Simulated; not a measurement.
# C started on a Sr site in rocksalt SrO, 64 atoms, charge 0

All numbers come from an electronic-structure code (PAW, plane waves, no spin–orbit coupling) at the single k point (¼, ¼, ¼) without its symmetry partners. The atoms were relaxed with PBEsol in a fixed cell; other functionals are single points on those atoms unless said otherwise. The valence top and gap of the host come from its small cell on a dense mesh, with the band extrema sought between the mesh points, lined up by the mean potential, PBEsol gap 3.20 eV, HSE06 gap 4.79 eV.

Relaxed structure:

```cif
data_structure
_symmetry_space_group_name_H-M 'P 1'
_symmetry_Int_Tables_number 1
_cell_length_a 10.2455
_cell_length_b 10.2455
_cell_length_c 10.2455
_cell_angle_alpha 90.000
_cell_angle_beta 90.000
_cell_angle_gamma 90.000
_cell_volume 1075.47
loop_
_atom_site_label
_atom_site_type_symbol
_atom_site_fract_x
_atom_site_fract_y
_atom_site_fract_z
_atom_site_occupancy
O1 O 0.25043 0.99975 0.00033 1
O2 O 0.24884 0.99971 0.50216 1
O3 O 0.25222 0.49976 0.99382 1
O4 O 0.23527 0.49978 0.50465 1
O5 O 0.74997 0.99974 0.00031 1
O6 O 0.75142 0.99973 0.50223 1
O7 O 0.74820 0.49976 0.99377 1
O8 O 0.76447 0.49971 0.50496 1
O9 O 0.00024 0.24999 0.00033 1
O10 O 0.00002 0.24843 0.50218 1
O11 O 0.00023 0.74950 0.00034 1
O12 O 0.00004 0.75105 0.50218 1
O13 O 0.50025 0.25178 0.99366 1
O14 O 0.50026 0.23503 0.50471 1
O15 O 0.50024 0.74775 0.99378 1
O16 O 0.50018 0.76422 0.50478 1
O17 O 0.00015 0.99973 0.25028 1
O18 O 0.00017 0.99975 0.75215 1
O19 O 0.99999 0.49973 0.24878 1
O20 O 0.00023 0.49975 0.75272 1
O21 O 0.50023 0.99965 0.24871 1
O22 O 0.50014 0.99974 0.75273 1
O23 O 0.50020 0.49964 0.22389 1
O24 O 0.50079 0.49983 0.67119 1
O25 O 0.25166 0.25115 0.25157 1
O26 O 0.25322 0.25275 0.75107 1
O27 O 0.25166 0.74832 0.25157 1
O28 O 0.25316 0.74682 0.75112 1
O29 O 0.74880 0.25115 0.25151 1
O30 O 0.74725 0.25273 0.75117 1
O31 O 0.74879 0.74830 0.25152 1
O32 O 0.74723 0.74677 0.75116 1
Sr1 Sr 0.00026 0.99977 0.00341 1
Sr2 Sr 0.00020 0.99974 0.49899 1
Sr3 Sr 0.00029 0.49976 0.00609 1
Sr4 Sr 0.00003 0.49973 0.49555 1
Sr5 Sr 0.50017 0.99977 0.00607 1
Sr6 Sr 0.50009 0.99968 0.49552 1
Sr7 Sr 0.50029 0.49979 0.00372 1
Sr8 Sr 0.25146 0.25100 0.00192 1
Sr9 Sr 0.25515 0.25483 0.50132 1
Sr10 Sr 0.25141 0.74856 0.00192 1
Sr11 Sr 0.25502 0.74474 0.50132 1
Sr12 Sr 0.74906 0.25088 0.00206 1
Sr13 Sr 0.74525 0.25455 0.50130 1
Sr14 Sr 0.74908 0.74865 0.00208 1
Sr15 Sr 0.74519 0.74482 0.50129 1
Sr16 Sr 0.25088 0.99977 0.25277 1
Sr17 Sr 0.24733 0.99976 0.74983 1
Sr18 Sr 0.25759 0.49976 0.25888 1
Sr19 Sr 0.23485 0.49978 0.74662 1
Sr20 Sr 0.74950 0.99974 0.25278 1
Sr21 Sr 0.75302 0.99974 0.74985 1
Sr22 Sr 0.74269 0.49972 0.25878 1
Sr23 Sr 0.76565 0.49974 0.74690 1
Sr24 Sr 0.00027 0.25047 0.25277 1
Sr25 Sr 0.00021 0.24693 0.74987 1
Sr26 Sr 0.00024 0.74902 0.25278 1
Sr27 Sr 0.00018 0.75258 0.74987 1
Sr28 Sr 0.50015 0.25716 0.25886 1
Sr29 Sr 0.50023 0.23433 0.74665 1
Sr30 Sr 0.50012 0.74234 0.25877 1
Sr31 Sr 0.50020 0.76517 0.74674 1
C1 C 0.50146 0.50014 0.55464 1
```

Chemical potentials μ are those of reference phases of the elements at zero temperature by the same functional (the usual solids, diamond for C, grey Sn, and the molecules H2, N2, O2, F2, Cl2, Br2 and S8).

```csv
functional,E(defect) − E(host) − Σ nμ + q·E_VBM (eV),monopole (eV),alignment (eV),formation energy at E_F = VBM (eV),moment (μB),"wall time, shared host"
PBEsol,7.76,0.00,0.00,7.76,0 (no spin),9.9 s on NVIDIA GB200 (relaxation)
```

Problem. Estimate the formation energy and moment that HSE06 gives on these atoms.

Solution. 7.84 eV at E_F = VBM, moment 0 (no spin).

HSE06 one-electron levels near the gap (the ten most localised at most), from the host's valence top:

```csv
level (eV),spin,filling,atoms sharing it,element of the atom with most weight
-0.29,both,2.00,30.2,spread
-0.27,both,2.00,21.4,spread
-0.21,both,2.00,11.5,O
-0.19,both,2.00,10.5,O
0.00,both,2.00,6.6,O
0.06,both,2.00,6.4,O
4.46,both,0.00,2.5,C
4.46,both,0.00,2.6,C
```

All elements are taken at their own reference at once; growth conditions shift these energies, within the limits that competing phases set.

One k point and a cell of this size can leave errors of several tenths of an eV in such numbers.
